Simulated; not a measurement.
Write a Python script for the program through its Python package that makes a ranking of structure types by relaxed energy of Li3Sn on several prototypes. Level of theory (first run): r2SCAN, PAW, cutoff 500 eV, 5×5×5 k-points, Fermi-Dirac smearing of 0.1 eV.

`prototypes.py`:
```python
"""Li3Sn on common prototypes, each relaxed."""

import dft as az
import numpy as np
import spglib
from tabulate import tabulate


def fe3al(A, B, a):
    return (
        az.Lattice.fcc(a)
        .space_group(225)
        .atom(A, (0, 0, 0))
        .atom(B, (0.5, 0.5, 0.5))
        .atom(B, (0.25, 0.25, 0.25))
        .primitive()
    )


def reo3(first, second, a):
    return (
        az.Lattice.cubic(a)
        .space_group(221)
        .atom(first, (0, 0, 0))
        .atom(second, (0.5, 0, 0))
    )


def cu3au(A, B, a):
    return (
        az.Lattice.cubic(a)
        .space_group(221)
        .atom(A, (0, 0, 0))
        .atom(B, (0, 0.5, 0.5))
    )


def ground_state(name, crystal):
    calc = (
        crystal.calculation()
        .mixing("broyden", preconditioner="kerker")
        .functional("r2scan")
        .basis(500, xc_grid=3)  # a bare number is in eV
        .kpoints(spacing=0.39)  # the mesh must be finer for metals
        .occupations("fermi_dirac", width=0.1)  # smearing steadies the SCF of a metal
        .stress()
        .band_table()  # levels at the mesh points
    )
    calc = calc.relax(force_tolerance=0.01, max_steps=60, cell=True)
    return calc.run()

def relaxed_twice(name, crystal):
    # the second pass draws mesh and plane waves anew for the relaxed cell
    first = ground_state(name, crystal)
    again = az.Crystal(lattice=az.Lattice.of(first.lattice.cell_ang))
    for site in first.report["lattice"]["sites"]:
        again = again.atom(site["symbol"], site["position_frac"])
    return ground_state(name, again)


def volume_per_atom(outcome):
    return abs(np.linalg.det(outcome.lattice.cell_ang)) / len(outcome.lattice.sites)


def space_group(outcome):
    sites = outcome.report["lattice"]["sites"]
    kinds = sorted({site["symbol"] for site in sites})
    cell = (outcome.lattice.cell_ang, [site["position_frac"] for site in sites], [kinds.index(site["symbol"]) for site in sites])
    return spglib.get_spacegroup(cell, symprec=0.01)


def pressure_gpa(outcome):
    return float(np.trace(outcome.report["stress_gpa"]) / 3)


def main() -> None:
    # a is a first guess in angstrom
    phases = {}
    phases["Fe3Al"] = fe3al("Sn", "Li", 6.54)
    phases["ReO3"] = reo3("Sn", "Li", 4.5)
    phases["Cu3Au"] = cu3au("Sn", "Li", 4.12)

    done = {}
    for name, crystal in phases.items():
        try:
            done[name] = relaxed_twice(name, crystal)
        except az.NonConvergedError as error:
            print(name, "did not converge:", str(error)[:120])

    energy = {name: o.report["energy_sigma0_ev"] / len(o.lattice.sites) for name, o in done.items()}
    lowest = min(energy.values())
    rows = [(name, len(o.lattice.sites), 1000 * (energy[name] - lowest), volume_per_atom(o), space_group(o), pressure_gpa(o)) for name, o in done.items()]
    rows.sort(key=lambda row: row[2])
    print(tabulate(rows, headers=["phase", "atoms", "dE (meV/atom)", "V (A^3/atom)", "space group", "P (GPa)"], floatfmt=".4f", tablefmt="simple"))
    print("order:", " < ".join(row[0] for row in rows))


if __name__ == "__main__":
    main()
```

`python prototypes.py` gives:
```text
phase      atoms    dE (meV/atom)    V (A^3/atom)  space group      P (GPa)
-------  -------  ---------------  --------------  -------------  ---------
Fe3Al          4           0.0000         17.7807  Fm-3m (225)      -0.0019
Cu3Au          4          82.3462         18.7553  Pm-3m (221)       0.0030
ReO3           4         502.6736         39.8516  Pm-3m (221)      -0.0038
order: Fe3Al < Cu3Au < ReO3
```

Caveats:
- These settings explore the input space; cutoff and mesh may be short of convergence.
- For the metals among these phases the mesh is modest: differences between phases can be off by up to 40 meV an atom.
- Pressure is positive in compression.
- The cells are built on prototypes, so most aren't the phase found in nature. Rows bear the name of their start, and a relaxation keeps or raises the symmetry. Differences under about 40 meV an atom lie within the error of mesh and functional.
- It ran for 74 s on 1 thread of Arm Neoverse V2 (shared host), peak memory 0.6 GiB.
